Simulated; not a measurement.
## Two states of VO2

```yaml
crystal:
  lattice:
    - [4.57677, 0.00000, 0.00000]
    - [0.00000, 4.57677, 0.00000]
    - [0.00000, 0.00000, 3.00855]
  atoms:
    - { symbol: V, position: [0.00000, 0.00000, 0.00000] }
    - { symbol: V, position: [0.50000, 0.50000, 0.50000] }
    - { symbol: O, position: [0.30400, 0.30400, 0.00000] }
    - { symbol: O, position: [0.69600, 0.69600, 0.00000] }
    - { symbol: O, position: [0.80400, 0.19600, 0.50000] }
    - { symbol: O, position: [0.19600, 0.80400, 0.50000] }
```

Level: PBE, with U_eff = 3.54 eV on V d (all-electron-ortho-atomic projectors); 420 eV; 4×4×6 (shifted by 0.5, 0.5, 0.5 steps) mesh; fermi-dirac occupations (width 0.0647 eV); the program, fixed geometry.

State A: V1 down, V2 up (collinear spin). State B: V1 up, V2 up (collinear spin).

Compare the two self-consistent states.

State B is lower by 6.5 meV an atom at zero smearing.

```json
{"state": "A", "free energy (meV/atom)": "6.5", "largest moment in a small sphere (μB)": "0.84", "net moment (μB/cell)": "0.00", "gap on mesh (eV)": "1.50", "pressure (GPa)": "-6.5", "largest force (eV/Å)": "0.36"}
{"state": "B", "free energy (meV/atom)": "0.0", "largest moment in a small sphere (μB)": "0.90", "net moment (μB/cell)": "2.00", "gap on mesh (eV)": "1.15", "pressure (GPa)": "-6.4", "largest force (eV/Å)": "0.36"}
```

Origin: a known structure type with other elements, at an estimated volume, so it need not be a known compound. Caveats: the mesh misses a band edge that the path finds; an odd or shifted mesh can miss the band edges, so this level's true gap may be smaller.

Run times: two timed runs behind this (inputs of 6 atoms) took 45 s of wall time each, on one thread (processor not recorded). The program was a development build.
